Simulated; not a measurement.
# Two states of MnNiSb

```yaml
crystal:
  lattice:
    - [4.29210, 0.00000, 0.00000]
    - [2.14681, -3.72011, 0.00000]
    - [0.00000, 0.00000, 19.66784]
  atoms:
    - { symbol: Sb, position: [0.25240, 0.18107, 0.51863] }
    - { symbol: Ni, position: [0.51929, 0.51958, 0.43218] }
    - { symbol: Mn, position: [0.55694, 0.53015, 0.56782] }
```

Level: PBE, with U_eff = 5.92 eV on Mn d, U_eff = 5.42 eV on Ni d (all-electron-ortho-atomic projectors), dipole correction along c; 420 eV; 5×5×1 (shifted by 0, 0.5, 0 steps) mesh; fermi-dirac occupations (width 0.1 eV); the program, fixed geometry.

State A: Ni2 up, Mn3 up (collinear spin). State B: Ni2 up, Mn3 down (collinear spin).

Q: Compare the two self-consistent states.

A: State A is lower by 11.5 meV an atom at zero smearing; in free energy at this smearing B lies +10.8 meV an atom from A.

```
state  free energy (meV/atom)  largest moment in a small sphere (μB)  net moment (μB/cell)  gap on mesh (eV)  pressure (GPa)  largest force (eV/Å)
    A                     0.0                                   4.48                  5.98             metal             0.6                  1.58
    B                    10.8                                   4.48                  3.91             metal             0.6                  1.54
```

Origin: a slab in vacuum, so it need not be a known compound. Caveats: the exchange-correlation potential is rough where the density is thin; the k mesh is coarse if the cell is a metal; atoms or cell far from equilibrium; stress is the mean over slab and vacuum.

Time and hardware: of two timed runs behind this (inputs of 3 atoms), the shorter took 1.7 min of wall time and the longer 2 min, on one thread (processor not recorded). The program was a development build.
